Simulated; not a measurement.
**Ga4Sb3As: balancing the decomposition**

Theory: DFT PBE, scalar-relativistic, plane waves, PAW. All cells share a 420 eV cutoff and Γ-centred k meshes spaced at most about 0.3 Å⁻¹ (about 0.25 or finer for metals, 2π included). No spin polarisation.

Energies over the elements count from the elements' standard structures at the same level, with no fitted energy shifts.

Temperature and zero-point effects are left out. For metals, differences of a few meV/atom aren't resolved. These runs have no spin–orbit coupling, which can matter for Sb. The reference form of As is held partly by dispersion forces, which this level lacks.

A trial structure of Ga4Sb3As (reached from: Sb and As ordered on zinc blende sites; relaxed: space group Pmm2 (No. 25), a = 4.314 Å, b = 8.629 Å, c = 6.093 Å) has a formation energy of -0.197 eV/atom. At its composition the lowest mixture among the elements and 5 reference phases computed alike (others may be missing) consists of these:

| phase | source | ΔE_f (eV/atom) |
| --- | --- | --- |
| GaAs (F-43m) | COD | -0.352 |
| GaSb (F-43m) | Materials Project | -0.166 |

Q: Write the balanced decomposition and find its energy per atom, per formula unit and per mole of formula units.

A: Balancing Ga, Sb and As gives Ga4Sb3As → GaAs + 3 GaSb. The left side holds 8 atoms, and the products take 2/8 (GaAs) and 6/8 (GaSb) of them. The mixture therefore lies at 2/8 × (-0.352) + 6/8 × (-0.166) = -0.213 eV/atom. The reaction energy is -0.213 − (-0.197) = -0.016 eV/atom. Times 8 atoms that is -0.128 eV per Ga4Sb3As, and times 96.485 it is -12 kJ per mole of Ga4Sb3As. Decomposition is downhill, so the trial structure is unstable against this mixture. A margin this small is within the errors of the functional.
